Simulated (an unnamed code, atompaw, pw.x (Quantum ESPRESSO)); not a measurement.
**manganese (Mn): does the PAW (atompaw) potential hold in the solid?**

atompaw 4.2.0.5 input, output lines left out:

```
Mn 25
GGA-PBESOL scalarrelativistic loggrid 1500 logderivrange -2 5 176
4 4 3 0 0 0
4 1 0
3 2 5
0 0 0
c
c
c
v
c
c
v
v
2
3.00 2.55 2.70 2.25
y
2.15
n
y
0.4
n
y
3.95
n
custom rrkj vanderbiltortho besselshape
bessel
3.00
3.00
3.00
3.00
2.10
2.10
```

Atomic tests: cutoffs needed: 21 Ry and 35 Ry (the cutoffs (Ry, on a coarse ladder) from which the occupation-weighted sum of valence levels, in a spherical-Bessel basis at the reference potential, stays within 10 and 1 mRy of its value at 400 Ry); ghost test: no extra level below or beside the all-electron valence levels (s, p, d, f tested) (spherical-Bessel basis up to 400 Ry, 20 bohr box); lowest eigenvalue of the overlap operator: 0.68 (s channel).

Crystal test: fcc Mn in pw.x 7.5, no spin, 16³ k-points, Fermi–Dirac smearing 0.01 Ry, cutoffs 45/450 Ry. The reference is all-electron LAPW (unnamed code) with the same functional, mesh and smearing; V0 and B0 come from Birch–Murnaghan fits to the pressures at five volumes. Errors are pseudo minus all-electron; Δ is the rms difference of the E(V) curves that follow from these fits, minima aligned, over ±6 % about the mean V0. Mesh and smearing are coarse, so the numbers serve the comparison and aren't converged zero-temperature values; the lattice is a test structure that the element need not adopt. Spin polarisation and strong correlation are left out, which matters for this element.

All-electron: a0 = 3.463 Å (V0 = 10.38 Å³/atom), B0 = 305.3 GPa.

**Question.** How far does the potential miss the all-electron equation of state?

**Answer.** mean pressure error (GPa): +85.80. The pressure does not cross zero within the volumes sampled, so no fit is given. The largest radius (3.00 bohr) exceeds half the bond length (2.31 bohr), so the spheres overlap, which is one possible source of error among others. This is a poor potential for the solid.

| V (Å³/atom) | P all-electron (GPa) | P pseudo (GPa) |
| --- | --- | --- |
| 9.854 | 17.95 | 117.97 |
| 10.114 | 8.55 | 100.65 |
| 10.373 | 0.34 | 85.40 |
| 10.632 | -6.84 | 71.91 |
| 10.892 | -13.11 | 59.95 |

**Question.** At the middle volume, how do free energy and pressure move when the wave cutoff is lowered (ecutrho held at 450 Ry)?

**Answer.**

```csv
cutoff (Ry),shift of F (meV/atom),shift of P (GPa)
20,+387.9,-38.03
27,+108.4,+0.25
36,+8.8,-0.95
```

The run at the middle volume (145 k-points, 8 iterations) took about 24 s on one core of a shared host (Intel(R) Xeon(R) Platinum 8488C, 96 threads, 372 GiB, load 121).
